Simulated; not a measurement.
# HfB2 (AlB2 type): response to moved atoms and strain

How does HfB2 (AlB2 type) push back when it is distorted? Each run changes the relaxed cell in one way.

Computed with an electronic-structure code (DFT PBEsol, scalar-relativistic, plane waves, PAW, unless a step's input says otherwise).

### Step 1. Starting point

It takes space group P6/mmm (No. 191, hexagonal). Conventional cell: a = 3.128 Å, b = 3.128 Å, c = 3.447 Å, α = 90.00°, β = 90.00°, γ = 120.00°. Hf (site symmetry 6/mmm) is surrounded by 12 B at 2.50 Å. B (site symmetry -6m2) is surrounded by 3 B at 1.81 Å and 6 Hf at 2.50 Å.

Coordinates:

```
Hf B
1.0
     3.12755    0.00000    0.00000
    -1.56377    2.70854    0.00000
     0.00000    0.00000    3.44669
Hf B
1 2
Direct
  0.00000 0.00000 0.00000
  0.33333 0.66667 0.50000
  0.66667 0.33333 0.50000
```

An earlier run at PBEsol left this cell at 9.732 Å³/atom and -0.03 GPa (12×12×10 mesh).

The changes: atom 1 (Hf) moved 0.2 Å along z; strain e4 = +0.02, atoms carried along.

### Step 2. Atom 1 (Hf) moved 0.2 Å along z

input.yaml

```yaml
crystal:
  lattice:
    - [3.1275495077, 0.0, 0.0]
    - [-1.5637747538, 2.7085373252, 0.0]
    - [0.0, 0.0, 3.4466919363]
  atoms:
    - { symbol: Hf, position: [0.0, 0.0, 0.0580266539] }
    - { symbol: B, position: [0.3333333333, 0.6666666667, 0.5] }
    - { symbol: B, position: [0.6666666667, 0.3333333333, 0.5] }
basis:
  ecutwfc: 420
  ecutrho_ratio: 4
kpoints:
  mp_grid: { grid: [12, 12, 10] }
hamiltonian:
  xc: pbesol
scf:
  occupations: { method: gaussian, width: 0.05 }
output:
  forces: true
  stress: true
  eigenvalues: true
```

Output, cut to the lines that bear on the results:

```text
Warning: RAYON_NUM_THREADS=4 ignored (pool sized by the plan → 4); use --threads N
[...]
Pseudopotentials: kind: paw
Pseudopotential: Hf, paw, valence charge 26, recommended cutoff 420 eV (normal), Hf.paw
Pseudopotential: B, paw, valence charge 3, recommended cutoff 420 eV (normal), B.paw
Functional definition: PBEsol
[...]
Crystal: 3 atoms, lattice volume = 29.197 Å³
Basis set: ecut = 420 eV, 563 PW (Γ), exchange–correlation on 48×48×48 points (8 copies of the dense FFT grid, shifted against one another)
Bands: 20, of which v1, the nominal top of the filled ones, is band 16 counted from 1 (15 counted from 0)
Symmetry: 12 space group operations
Space group: P6mm (ITA 183), of the structure as read, at distance tolerance 3.1e-5 Å
k-points: 114 of 1440 (time reversal used)
[...]
SCF iter   1: F=—  HF=-15906.280579 eV  |F-HF|=—  |Δ(HF+E_count)|=         —  Δρ=6.77e-3  dr2=2.16e-2  ethr=1.77e-3  ⟨swp⟩=4.4  Hψ=8942  notcnv=0
[...]
SCF iter   6: F=-15906.273431 eV  HF=-15906.273431 eV  |F-HF|=4.14e-8  |Δ(HF+E_count)|=   3.42e-7  Δρ=1.32e-5  dr2=5.30e-8  ethr=3.13e-10  ⟨swp⟩=3.2  Hψ=10446  notcnv=0
the search or the solves at the SCF's close seem to have found levels that the self-consistency loop had missed (the run counts 1). By its estimate they hold under 1e-12 electrons; where the run keeps them, the occupations were computed again with them
[...]
SCF converged after 6 iterations
Free energy (F): -15906.273431 eV
[...]
E sigma→0 (E₀):  -15906.273057 eV
Entropy (-TS):   -0.000748 eV (-0.249 meV/atom)
Fermi energy:    20.879496 eV
[...]
--- Forces (eV/Å), atoms counted from 1 ---
  atom   1  Hf     0.00000000    -0.00000000    -3.40094933
  atom   2  B      0.00000000    -0.00000000     1.70038618
  atom   3  B     -0.00000000     0.00000000     1.70038618
[...]
--- Stress (GPa, compression-positive) ---
        4.713624       0.000000       0.000000
        0.000000       4.713624       0.000000
       -0.000000       0.000000       6.022312
  P = ⅓ Tr σ = 5.1499 GPa (51.499 kbar)
--- Band table (eV; the first three rows and the last of 114) ---
  k-point 0: bands = ["-40.8973", "-9.8124", "-9.3025", "-9.3025", "6.9555", "9.1279", "9.1437", "9.1590", "9.1590", "9.1599", "9.1599", "9.2644", "16.7115", "17.5628", "17.5628", "19.2374", "24.0403", "24.0403", "25.6832", "25.6832"]
[...]
```

Wall time 1.2 s (4 threads of an x86-64 CPU, shared host); peak memory 0.54 GiB.

This gives: volume 9.732 Å³/atom, pressure 5.15 GPa, a metal on this mesh.

Forces on the atoms, as numbers:

```
atom  x (eV/Å)  y (eV/Å)  z (eV/Å)
 Hf1     0.000     0.000    -3.401
  B2     0.000     0.000     1.700
  B3     0.000     0.000     1.700
```

### Step 3. Strain e4 = +0.02, atoms carried along

Edit input.yaml of step 2 so:

```diff
@@ -3,6 +3,6 @@
     - [3.1275495077, 0.0, 0.0]
-    - [-1.5637747538, 2.7085373252, 0.0]
-    - [0.0, 0.0, 3.4466919363]
+    - [-1.5637747538, 2.7085373252, 0.0270853733]
+    - [0.0, 0.0344669194, 3.4466919363]
   atoms:
-    - { symbol: Hf, position: [0.0, 0.0, 0.0580266539] }
+    - { symbol: Hf, position: [0.0, 0.0, 0.0] }
     - { symbol: B, position: [0.3333333333, 0.6666666667, 0.5] }
```

Output, cut to the lines that bear on the results:

```text
Warning: RAYON_NUM_THREADS=4 ignored (pool sized by the plan → 4); use --threads N
[...]
[... 4 set-up lines as earlier in the session ...]
[...]
Crystal: 3 atoms, lattice volume = 29.194 Å³
Basis set: ecut = 420 eV, 563 PW (Γ), exchange–correlation on 48×48×48 points (8 copies of the dense FFT grid, shifted against one another)
Bands: 20, of which v1, the nominal top of the filled ones, is band 16 counted from 1 (15 counted from 0)
Symmetry: 4 space group operations
Space group: C2/m (ITA 12), of the structure as read, at distance tolerance 3.1e-5 Å
k-points: 398 of 1440
[...]
SCF iter   1: F=—  HF=-15906.602081 eV  |F-HF|=—  |Δ(HF+E_count)|=         —  Δρ=5.58e-3  dr2=1.52e-2  ethr=1.77e-3  ⟨swp⟩=4.1  Hψ=30879  notcnv=0
[...]
SCF iter   6: F=-15906.596946 eV  HF=-15906.596946 eV  |F-HF|=5.44e-10  |Δ(HF+E_count)|=   1.79e-7  Δρ=3.74e-6  dr2=1.32e-9  ethr=3.13e-10  ⟨swp⟩=4.6  Hψ=30754  notcnv=0
[...]
SCF converged after 6 iterations
Free energy (F): -15906.596946 eV
[...]
E sigma→0 (E₀):  -15906.596728 eV
Entropy (-TS):   -0.000435 eV (-0.145 meV/atom)
Fermi energy:    20.890548 eV
[...]
--- Forces (eV/Å), atoms counted from 1 ---
  atom   1  Hf     0.00000000     0.00000000     0.00000000
  atom   2  B      0.00000000     0.00067662    -0.00317376
  atom   3  B     -0.00000000    -0.00067662     0.00317376
[...]
--- Stress (GPa, compression-positive) ---
       -0.035066       0.000000      -0.000000
        0.000000       0.080161      -5.356239
       -0.000000      -5.356239       0.274878
  P = ⅓ Tr σ = 0.1067 GPa (1.067 kbar)
--- Band table (eV; the first three rows and the last of 398) ---
  k-point 0: bands = ["-40.9143", "-9.8039", "-9.3017", "-9.3013", "6.9406", "9.1048", "9.1226", "9.1352", "9.1356", "9.1440", "9.1446", "9.2394", "17.6854", "17.7704", "17.7725", "18.1078", "24.7511", "24.7618", "25.5399", "25.5706"]
[...]
```

It took 1.8 s on 4 threads of an x86-64 CPU, shared host; peak memory 0.62 GiB.

This gives: volume 9.731 Å³/atom, pressure 0.11 GPa, a metal on this mesh.

### Step 4. Results

| change | change of free energy (meV/atom) | largest force (eV/Å) | largest change of stress (GPa) |
| --- | --- | --- | --- |
| atom 1 (Hf) moved 0.2 Å along z | 111.09 | 3.401 | 6.01 |
| strain e4 = +0.02, atoms carried along | 3.25 | 0.003 | 5.36 |

Moving atom 1 by 0.20 Å meets a restoring force of 3.401 eV/Å along the move, a force constant of about 17.0 eV/Å². The strain e4 = +0.02 changes that stress component by -5.36 GPa (compression positive), a ratio of 268 GPa; that is a secant over a finite strain with the atoms carried along, not the elastic constant. No change lowers the energy by more than 0.5 meV/atom; other distortions weren't tried. Spin–orbit coupling is left out, though the cell holds Hf; in elements this heavy it can shift levels and gaps by tenths of an eV.
